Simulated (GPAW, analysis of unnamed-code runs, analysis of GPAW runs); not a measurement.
# Ti on the Ga site in GaAs: charge-transition level, PBEsol (GPAW), part 3 of 4

Aim: the charge-transition level of the Ti on the Ga site in GaAs, to be set beside the measurement. Set-up: PBEsol, plane waves 500 eV, 32-site cell, PBEsol lattice, k: the single point 1/4 1/4 1/4 then 2x2x2 shifted, dielectric constants 10.9 and 12.9 (handbook). The model is a cell of 32 host atoms with 1 Ga taken out and 1 Ti put in. The level is the Fermi energy at which two charge states have equal formation energy, after a correction for the images of the charge. A local or semilocal functional is the cheapest first rung.

GPAW 26.7.0; PBEsol, plane waves 500 eV, 32-site cell, PBEsol lattice, k: the single point 1/4 1/4 1/4 then 2x2x2 shifted, dielectric constants 10.9 and 12.9 (handbook).

So far: The starting structure; Relaxation, charge +1; Single point, charge +1.

**4. Relaxation, charge 0**

Level of this step: GPAW plane-wave PAW DFT, PBEsol; relaxation of all atoms of a defect supercell (GPAW).

run.py

```python
import numpy as np
from ase.io import read, write
from ase.parallel import parprint, world
from gpaw import GPAW, PW
from gpaw import setup_paths
from ase.optimize import BFGS

setup_paths.insert(0, '.')
atoms = read('POSCAR')
magmoms = np.zeros(len(atoms))
magmoms[[6]] = 1 / 1
atoms.set_initial_magnetic_moments(magmoms)
calc = GPAW(mode=PW(500),
            xc='PBEsol',
            kpts=[[0.25, 0.25, 0.25]],
            occupations={'name': 'fermi-dirac', 'width': 0.01, 'fixmagmom': True},
            nbands=77,
            convergence={'density': 1e-05, 'forces': 0.001},
            maxiter=150,
            symmetry='off',
            txt='gpaw.txt')
atoms.calc = calc
opt = BFGS(atoms, trajectory='relax.traj', logfile='-')
done = opt.run(fmax=0.02, steps=80)
parprint('Converged:', done)
energy = atoms.get_potential_energy()
forces = atoms.get_forces()
parprint(f'Energy: {energy:.6f} eV, largest force {np.linalg.norm(forces, axis=1).max():.4f} eV/A')
calc.write('gs.gpw')
write('final.xyz', atoms)
parprint('Moments:', atoms.get_magnetic_moments().round(3))
for s in range(calc.get_number_of_spins()):
    parprint('Levels (eV), spin', s, calc.get_eigenvalues(kpt=0, spin=s)[-16:].round(3))
```

POSCAR

```
Ga Ti Ga As
 1.0000000000000000
    -5.6857970252916630    5.6857970252916497   -5.6857970252916594
     5.6857970252916621    5.6857970252916443    5.6857970252916399
     5.6857970252916736   -5.6857970252916434   -5.6857970252916541
 Ga  Ti  Ga  As 
   6   1   9  16
Direct
  0.0042177621793729  0.0058172847048543  0.0020437427804120
  0.0009241958467259  0.2485579688925224  0.7451385779459518
[... 3 atom lines left out ...]
  0.2453363857195168  0.2454154240621765  0.4943160001939965
  0.2530377142347491  0.4982434686080195  0.2536034208362620
[... 1 atom line left out ...]
  0.4944228388760675 -0.0015590005016357  0.4956985594288600
  0.4966240956037562  0.2528342000958017  0.2498611866068845
  0.4960447307436927  0.5004240303931516 -0.0043740586929463
  0.5016380151688716  0.7460870899423577  0.7472204796784708
[... 3 atom lines left out ...]
  0.7534070220328482  0.7495320164772485  0.4972584929848868
[... 2 atom lines left out ...]
  0.0018526047563154  0.5024421917361036  0.2468005593052315
[... 2 atom lines left out ...]
  0.2463867891498246  0.2439722748038342  0.2456747801368084
  0.2537614746279951  0.4979183896492027  0.0021056013851400
[... 4 atom lines left out ...]
  0.5060025465327562  0.7516115407670857  0.5027382290377789
[... 3 atom lines left out ...]
  0.7455595168794010  0.7444781048303653  0.2483945069852131
```

The run is started by

```sh
$ gpaw-setup -f PBEsol As Ga Ti
$ OMP_NUM_THREADS=1 mpirun -n 8 gpaw python run.py > stdout
```

The log of the run:

```text
__  _  _
 | _ |_)|_||  |
 |__||  | ||/\| - 26.7.0

Input parameters:
  mode=PW(ecut=500.0),
  convergence={'density': 1e-05, 'forces': 0.001},
  kpts=KPoints(kpts=array([[0.25, 0.25, 0.25]])),
  maxiter=150,
  nbands=77,
  occupations=Occupations(name='fermi-dirac', width=0.01, fixmagmom=True),
  symmetry=Symmetry(point_group=False, time_reversal=False),
  xc=XC(name='PBEsol')

Diagonalizing LCAO Hamiltonian
Converting LCAO to pw mode

                                 As
                               Ga

                                    Ga
                          As
                       Ga      As
                            ATi
                   As            As
                Ga  Ga        Ga  Ga
                        As             As
                      Ga            Ga
            As            As  As
                 As        Ga
               Ga            GaAGa
                       As
                    Ga
                        As  As
                          Ga

Atoms  # Å, Bohr magnetons
|    | symbol |         x |         y |         z |    initial magnetic moments |
|----|--------|-----------|-----------|-----------|-----------------------------|
|  0 |     Ga |  0.020715 |  0.045437 | -0.002526 | ( 0.0000,  0.0000,  0.0000) |
|  1 |     Ga |  5.644702 | -2.818202 | -2.828711 | ( 0.0000,  0.0000,  0.0000) |
|  2 |     Ga |  5.712351 | -0.040479 | -0.012504 | ( 0.0000,  0.0000,  0.0000) |
|  3 |     Ga |  5.717892 |  2.844724 |  2.881195 | ( 0.0000,  0.0000,  0.0000) |
|  4 |     Ga |  2.886953 | -2.861397 | -5.700527 | ( 0.0000,  0.0000,  0.0000) |
|  5 |     Ga |  2.811030 | -0.020265 | -2.810131 | ( 0.0000,  0.0000,  0.0000) |
|  6 |     Ti |  2.836128 |  2.829695 | -0.047747 | ( 0.0000,  0.0000,  1.0000) |
|  7 |     Ga |  2.857552 |  5.708209 |  2.885124 | ( 0.0000,  0.0000,  0.0000) |
|  8 |     Ga | -0.001611 | -0.016118 | -5.638493 | ( 0.0000,  0.0000,  0.0000) |
|  9 |     Ga |  0.034520 |  2.840608 | -2.806800 | ( 0.0000,  0.0000,  0.0000) |
| 10 |     Ga |  0.000030 |  5.690589 |  0.049770 | ( 0.0000,  0.0000,  0.0000) |
| 11 |     Ga |  5.638432 |  2.845768 | -2.858656 | ( 0.0000,  0.0000,  0.0000) |
| 12 |     Ga | -2.794876 |  2.829010 | -5.684809 | ( 0.0000,  0.0000,  0.0000) |
| 13 |     Ga | -2.831182 |  5.657765 | -2.803188 | ( 0.0000,  0.0000,  0.0000) |
| 14 |     Ga |  2.871676 |  2.839799 | -5.726568 | ( 0.0000,  0.0000,  0.0000) |
| 15 |     Ga |  2.805278 |  5.718095 | -2.849343 | ( 0.0000,  0.0000,  0.0000) |
| 16 |     As |  4.292446 | -4.238402 | -4.296555 | ( 0.0000,  0.0000,  0.0000) |
| 17 |     As |  4.262221 | -1.409484 | -1.372949 | ( 0.0000,  0.0000,  0.0000) |
| 18 |     As |  4.249509 |  1.464060 |  1.442993 | ( 0.0000,  0.0000,  0.0000) |
| 19 |     As |  4.269122 |  4.234372 |  4.304080 | ( 0.0000,  0.0000,  0.0000) |
| 20 |     As |  1.400330 | -1.421406 | -4.309668 | ( 0.0000,  0.0000,  0.0000) |
| 21 |     As |  1.383128 |  1.391225 | -1.410585 | ( 0.0000,  0.0000,  0.0000) |
| 22 |     As |  1.400199 |  4.261927 |  1.376255 | ( 0.0000,  0.0000,  0.0000) |
| 23 |     As |  7.150515 |  1.413484 | -1.445205 | ( 0.0000,  0.0000,  0.0000) |
| 24 |     As | -1.403490 |  1.459250 | -4.236987 | ( 0.0000,  0.0000,  0.0000) |
| 25 |     As | -1.463793 |  4.245155 | -1.403046 | ( 0.0000,  0.0000,  0.0000) |
| 26 |     As |  4.266609 |  1.377572 | -4.240480 | ( 0.0000,  0.0000,  0.0000) |
| 27 |     As |  4.254950 |  4.292071 | -1.461985 | ( 0.0000,  0.0000,  0.0000) |
| 28 |     As | -4.254602 |  4.246540 | -4.218654 | ( 0.0000,  0.0000,  0.0000) |
| 29 |     As |  1.399943 |  1.466578 | -7.108183 | ( 0.0000,  0.0000,  0.0000) |
| 30 |     As |  1.432556 |  4.274586 | -4.312012 | ( 0.0000,  0.0000,  0.0000) |
| 31 |     As |  1.406172 |  7.059731 | -1.418469 | ( 0.0000,  0.0000,  0.0000) |

Unit cell  # Å
| periodic |         x |         y |         z |  lengths |     angles |
|----------|-----------|-----------|-----------|----------|------------|
|      yes | -5.685797 |  5.685797 | -5.685797 | 9.848089 | 109.471221 |
|      yes |  5.685797 |  5.685797 |  5.685797 | 9.848089 | 109.471221 |
|      yes |  5.685797 | -5.685797 | -5.685797 | 9.848089 | 109.471221 |

Number of symmetries: 1
Symmetry operations  # r_c * U_cc + t_c -> r_c
|   | kind |            matrix            |
|---|------|------------------------------|
| 0 |  E   |  1, 0, 0,  0, 1, 0,  0, 0, 1 |

BZ-sampling:
  Number of BZ points: 1
  Number of IBZ points: 1

K-points  # in reciprocal-cell coordinates
|   |                                coordinates |     weight |
|---|--------------------------------------------|------------|
| 0 | (  0.25000000,   0.25000000,   0.25000000) | 1.00000000 |

Plane wave coefficients: 18720
Cutoff: 500.0 eV

Spin-components: 2 (collinear spins)
Bands:           77
Projectors:      161
Spin-degeneracy: 1
Datatype:        complex128

Density:
  Valence electrons: 137.0
  Components: 2
  Grid points: [54 54 54]
  Charge: 0.0  # |e|

Potential:
  Grid points: [54 54 54]

species:
  Ga:
    name:    Gallium
    Z:       31.0
    valence: 3
    core:    28
    charge:  0.0  # [|e|]
    compensation charges:
      type: gauss
      rc: 0.37  # [Å]
      lmax: 2
    cutoffs:
      filter: 2.06  # [Å]
      core: 4.17  # [Å]
    projectors
    | kind |    occ | energy [eV] | rcut [Å] |
    |------|--------|-------------|----------|
    |   4s |  2.000 |      -8.959 |    1.164 |
    |   4p |  1.000 |      -2.572 |    1.164 |
    |    s |        |      18.252 |    1.164 |
    |    p |        |      24.640 |    1.164 |
    |    d |        |       0.000 |    1.164 |

    Using partial waves for Ga as LCAO basis

  Ti:
    name:    Titanium
    Z:       22.0
    valence: 12
    core:    10
    charge:  0.0  # [|e|]
    compensation charges:
      type: gauss
      rc: 0.38  # [Å]
      lmax: 2
    cutoffs:
      filter: 2.23  # [Å]
      core: 1.02  # [Å]
    projectors
    | kind |    occ | energy [eV] | rcut [Å] |
    |------|--------|-------------|----------|
    |   3s |  2.000 |     -62.441 |    1.270 |
    |   4s |  2.000 |      -4.477 |    1.270 |
    |   3p |  6.000 |     -38.776 |    1.058 |
    |   4p |  0.000 |      -1.449 |    1.058 |
    |   3d |  2.000 |      -4.275 |    1.058 |
    |    d |        |      22.937 |    1.058 |

    Using partial waves for Ti as LCAO basis

  As:
    name:    Arsenic
    Z:       33.0
    valence: 5
    core:    28
    charge:  0.0  # [|e|]
    compensation charges:
      type: gauss
      rc: 0.33  # [Å]
      lmax: 2
    cutoffs:
      filter: 1.87  # [Å]
[...]
|---------|-|-------------|-------|-------|------|---------|
|iter:   1| | -145.962847c| -5.64 |       |      |  +1.0000|
|iter:   2| | -145.962846c| -6.91 | -3.66 |      |  +1.0000|
|iter:   3| | -145.962842c| -6.77 | -3.72 |      |  +1.0000|
|iter:   4| | -145.962836c| -7.11 | -4.06 |      |  +1.0000|
|iter:   5| | -145.962839c| -7.47c| -4.40 |      |  +1.0000|
|iter:   6| | -145.962839c| -7.60c| -4.76 |      |  +1.0000|
|iter:   7| | -145.962839c| -7.77c| -4.91 |      |  +1.0000|
|iter:   8| | -145.962839c| -8.22c| -5.05c|-1.83 |  +1.0000|
|iter:   9| | -145.962839c| -8.25c| -5.23c|-3.62c|  +1.0000|

Converged in 9 steps
Energy contributions relative to reference atoms: (reference = -1799215.367818)

Energy contributions:
  Kinetic:         380.475409
  Coulomb:        -337.436125
  Zero:              0.071164
  External:          0.000000
  Xc:             -189.068700
  Entropy:          -0.009175
  Spinorbit:         0.000000
  ----------------------------
  Free energy:    -145.967427
  Extrapolated:   -145.962839

dipole moment: (0.227239, -0.137928, -188.956112)  # |e|*Ang

Total magnetic moment: (0.000000, 0.000000, 1.000000)

Local magnetic moments
|        x |        y |         z |
|----------|----------|-----------|
[...]
Fermi levels: 5.292, 4.410
Eigenvalues  # (at kpt = [0.250, 0.250, 0.250])
| band index |      eig [eV] | occ [0-1] |      eig [eV] | occ [0-1] |
|------------|---------------|-----------|---------------|-----------|
[...]
|        ... |               |           |               |           |
[...]
Gap: 0.031 eV
Transition (v -> c):
  (s=0, k=0, n=68, [0.25, 0.25, 0.25]) -> (s=0, k=0, n=69, [0.25, 0.25, 0.25])
No difference between direct/indirect transitions

Forces  # eV/Ang
|        x |        y |        z |
|----------|----------|----------|
[...]
As
                              Ga

                                    Ga
                          As
                       Ga       As
                            ATi
                   As            As
                Ga  Ga         Ga Ga
                        As             As
                      Ga            Ga
            As            As  As
                           Ga
               GaAs          Ga AGa
                       As
                    Ga
                         As As
                          Ga

Atoms  # Å, Bohr magnetons
|    | symbol |         x |         y |         z |    initial magnetic moments |
|----|--------|-----------|-----------|-----------|-----------------------------|
[...]
|  6 |     Ti |  2.845509 |  2.841606 |  0.004703 | ( 0.0000,  0.0000,  0.6004) |
[...]
|  8 |     Ga |  0.009178 |  0.005726 | -5.684979 | ( 0.0000,  0.0000,  0.0010) |
|  9 |     Ga | -0.007511 |  2.835609 | -2.849619 | ( 0.0000,  0.0000,  0.0067) |
| 10 |     Ga | -0.003644 |  5.694131 |  0.011338 | ( 0.0000,  0.0000,  0.0010) |
| 11 |     Ga |  5.695113 |  2.850205 | -2.850233 | ( 0.0000,  0.0000,  0.0067) |
| 12 |     Ga | -2.839650 |  2.839261 | -5.676524 | ( 0.0000,  0.0000,  0.0018) |
| 13 |     Ga | -2.835258 |  5.671347 | -2.826328 | ( 0.0000,  0.0000,  0.0069) |
| 14 |     Ga |  2.843000 |  2.841849 | -5.678853 | ( 0.0000,  0.0000, -0.0008) |
| 15 |     Ga |  2.853129 |  5.703052 | -2.852484 | ( 0.0000,  0.0000,  0.0070) |
[...]
| 24 |     As | -1.427143 |  1.418570 | -4.265605 | ( 0.0000,  0.0000,  0.0001) |
| 25 |     As | -1.415562 |  4.256224 | -1.408308 | ( 0.0000,  0.0000,  0.0000) |
| 26 |     As |  4.259200 |  1.421862 | -4.259427 | ( 0.0000,  0.0000,  0.0001) |
| 27 |     As |  4.268309 |  4.272294 | -1.430327 | ( 0.0000,  0.0000, -0.0118) |
| 28 |     As | -4.254688 |  4.262751 | -4.268825 | ( 0.0000,  0.0000,  0.0001) |
| 29 |     As |  1.425885 |  1.425158 | -7.101111 | ( 0.0000,  0.0000,  0.0001) |
| 30 |     As |  1.426454 |  4.262856 | -4.261183 | ( 0.0000,  0.0000,  0.0001) |
| 31 |     As |  1.433723 |  7.106194 | -1.404895 | ( 0.0000,  0.0000,  0.0001) |

Unit cell  # Å
| periodic |         x |         y |         z |  lengths |     angles |
|----------|-----------|-----------|-----------|----------|------------|
|      yes | -5.685797 |  5.685797 | -5.685797 | 9.848089 | 109.471221 |
|      yes |  5.685797 |  5.685797 |  5.685797 | 9.848089 | 109.471221 |
|      yes |  5.685797 | -5.685797 | -5.685797 | 9.848089 | 109.471221 |

convergence criteria:
- Maximum integral of absolute [dens]ity change: 1e-05 electrons / valence electron
- Maximum change in the atomic [forces] across last 2 cycles: 0.001 eV/Ang OR
Maximum error relative to the maximum force is below inf
- Maximum [total energy] change in last 3 cyles: 0.0005 eV / valence electron
- Maximum integral of absolute [eigenst]ate change: 4e-08 eV^2 / valence electron
maximum number of iterations: 150

SCF iterations
|iter     | |      energy | eigst |  dens |force |  magmom |
|---------|-|-------------|-------|-------|------|---------|
|iter:   1| | -145.962936c| -5.78 |       |      |  +1.0000|
|iter:   2| | -145.962935c| -7.04 | -3.73 |      |  +1.0000|
|iter:   3| | -145.962933c| -6.93 | -3.80 |      |  +1.0000|
|iter:   4| | -145.962929c| -7.26 | -4.13 |      |  +1.0000|
|iter:   5| | -145.962930c| -7.57c| -4.43 |      |  +1.0000|
|iter:   6| | -145.962930c| -7.56c| -4.78 |      |  +1.0000|
|iter:   7| | -145.962929c| -7.89c| -4.93 |      |  +1.0000|
|iter:   8| | -145.962928c| -8.29c| -5.04c|-1.99 |  +1.0000|
|iter:   9| | -145.962927c| -8.30c| -5.17c|-3.71c|  +1.0000|

Converged in 9 steps
Energy contributions relative to reference atoms: (reference = -1799215.367818)

Energy contributions:
  Kinetic:         380.478456
  Coulomb:        -337.438781
  Zero:              0.071167
  External:          0.000000
  Xc:             -189.069173
  Entropy:          -0.009194
  Spinorbit:         0.000000
  ----------------------------
  Free energy:    -145.967524
  Extrapolated:   -145.962927

dipole moment: (0.224263, -0.107581, -188.927749)  # |e|*Ang

Total magnetic moment: (0.000000, 0.000000, 1.000000)

Local magnetic moments
|        x |        y |         z |
|----------|----------|-----------|
[...]
Fermi levels: 5.292, 4.410
Eigenvalues  # (at kpt = [0.250, 0.250, 0.250])
| band index |      eig [eV] | occ [0-1] |      eig [eV] | occ [0-1] |
|------------|---------------|-----------|---------------|-----------|
[...]
|        ... |               |           |               |           |
[...]
|         69 |         5.308 |     0.172 |         5.983 |     0.000 |
|         70 |         6.059 |     0.000 |         6.082 |     0.000 |
|         71 |         6.061 |     0.000 |         6.097 |     0.000 |
|         72 |         6.062 |     0.000 |         6.098 |     0.000 |
|         73 |         6.255 |     0.000 |         6.329 |     0.000 |
|         74 |         6.256 |     0.000 |         6.422 |     0.000 |
|         75 |         6.313 |     0.000 |         6.423 |     0.000 |
|         76 |         6.317 |     0.000 |         6.445 |     0.000 |

Gap: 0.031 eV
Transition (v -> c):
  (s=0, k=0, n=68, [0.25, 0.25, 0.25]) -> (s=0, k=0, n=69, [0.25, 0.25, 0.25])
No difference between direct/indirect transitions

Forces  # eV/Ang
|        x |        y |        z |
|----------|----------|----------|
[...]
| -0.00343 | -0.00693 | -0.00125 |  # As  24
| -0.00394 |  0.00005 |  0.00461 |  # As  25
|  0.00154 |  0.00629 | -0.00518 |  # As  26
|  0.00226 | -0.00369 | -0.00087 |  # As  27
|  0.00186 |  0.00710 |  0.00315 |  # As  28
|  0.00018 | -0.00671 |  0.00449 |  # As  29
|  0.00358 | -0.00335 | -0.00033 |  # As  30
|  0.00108 |  0.00279 | -0.00200 |  # As  31

# Writing to gs.gpw (mode='')
```

The steps of the relaxation:

| step | energy less that of the first step (eV) |
| --- | --- |
| 0 | 0.0000 |
| 1 | -0.1596 |
| 2 | -0.3720 |
| 3 | -0.3765 |
| 4 | -0.3869 |
| 5 | -0.3901 |
| 6 | -0.3926 |
| 7 | -0.3948 |
| 8 | -0.3973 |
| 9 | -0.3987 |
| 10 | -0.3997 |
| 11 | -0.4007 |
| 12 | -0.4019 |
| 13 | -0.4028 |
| 14 | -0.4032 |
| 15 | -0.4033 |
| 16 | -0.4034 |

The atoms that moved most (Å):

| atom | dx | dy | dz | length |
| --- | --- | --- | --- | --- |
| As23 | 0.019 | 0.007 | 0.064 | 0.067 |
| As24 | -0.047 | 0.016 | 0.036 | 0.062 |
| Ga10 | -0.042 | -0.005 | -0.043 | 0.060 |
| Ga1 | -0.027 | -0.051 | 0.007 | 0.058 |
| Ga12 | 0.057 | 0.004 | 0.008 | 0.057 |
| Ga15 | -0.029 | 0.002 | 0.048 | 0.056 |
| As32 | 0.028 | 0.046 | 0.014 | 0.056 |
| As25 | -0.024 | -0.041 | -0.029 | 0.055 |

Final coordinates:

```xyz
32
Lattice="-5.6858 5.6858 -5.6858 5.6858 5.6858 5.6858 5.6858 -5.6858 -5.6858" Properties=species:S:1:pos:R:3 pbc="T T T"
Ga   -0.0067   -0.0054    0.0044
Ga    5.6747   -2.8332   -2.8242
Ga    5.6899   -0.0106    0.0077
Ga    5.6989    2.8346    2.8627
Ga    2.8445   -2.8429   -5.6899
Ga    2.8303   -0.0161   -2.8528
Ti    2.8455    2.8416    0.0047
Ga    2.8372    5.6963    2.8633
Ga    0.0092    0.0057   -5.6850
Ga   -0.0075    2.8356   -2.8496
Ga   -0.0036    5.6941    0.0113
Ga    5.6951    2.8502   -2.8502
Ga   -2.8396    2.8393   -5.6765
Ga   -2.8353    5.6713   -2.8263
Ga    2.8430    2.8418   -5.6789
Ga    2.8531    5.7031   -2.8525
As    4.2668   -4.2489   -4.2721
As    4.2508   -1.4219   -1.4068
As    4.2707    1.4151    1.4404
As    4.2622    4.2595    4.2750
As    1.4197   -1.4366   -4.2736
As    1.4175    1.4142   -1.4279
As    1.4194    4.2687    1.4398
As    7.1034    1.4291   -1.4088
As   -1.4271    1.4186   -4.2656
As   -1.4156    4.2562   -1.4083
As    4.2592    1.4219   -4.2594
As    4.2683    4.2723   -1.4303
As   -4.2547    4.2628   -4.2688
As    1.4259    1.4252   -7.1011
As    1.4265    4.2629   -4.2612
As    1.4337    7.1062   -1.4049
```

Neighbours of Ti7 at the end:

| atom | distance (Å) |
| --- | --- |
| As19 | 2.475 |
| As22 | 2.476 |
| As23 | 2.476 |
| As28 | 2.476 |
| Ga3 | 4.028 |
| Ga1 | 4.030 |
| Ga9 | 4.030 |
| Ga11 | 4.032 |
| Ga12 | 4.034 |
| Ga10 | 4.036 |
| Ga14 | 4.038 |
| Ga4 | 4.039 |
| Ga8 | 4.040 |
| Ga2 | 4.040 |
| Ga6 | 4.041 |
| Ga16 | 4.044 |

Numbers from this step:

| Property | Result |
| --- | --- |
| total moment | 1.000 μB |

First to last step the energy falls by 0.403 eV; the largest move, 0.07 Å, is that of As23. Judged within 0.08 Å, the space group went from P1 to I-43m.

(Continued in part 4 of 4.)

[Logs are printed without paths, hosts, clocks, repeated set-up lines and the standing remarks that a program may print on its own settings, such as how far it seeks lower states.]

[Hosts, paths, dates, database ids (printed as entryN), source tags and the programs' standing remarks are cut or masked in the printed files.]

[For some hosts the program warned that the k-mesh of the response run may be too coarse for force constants and the static dielectric constant; such warnings are not shown here.]
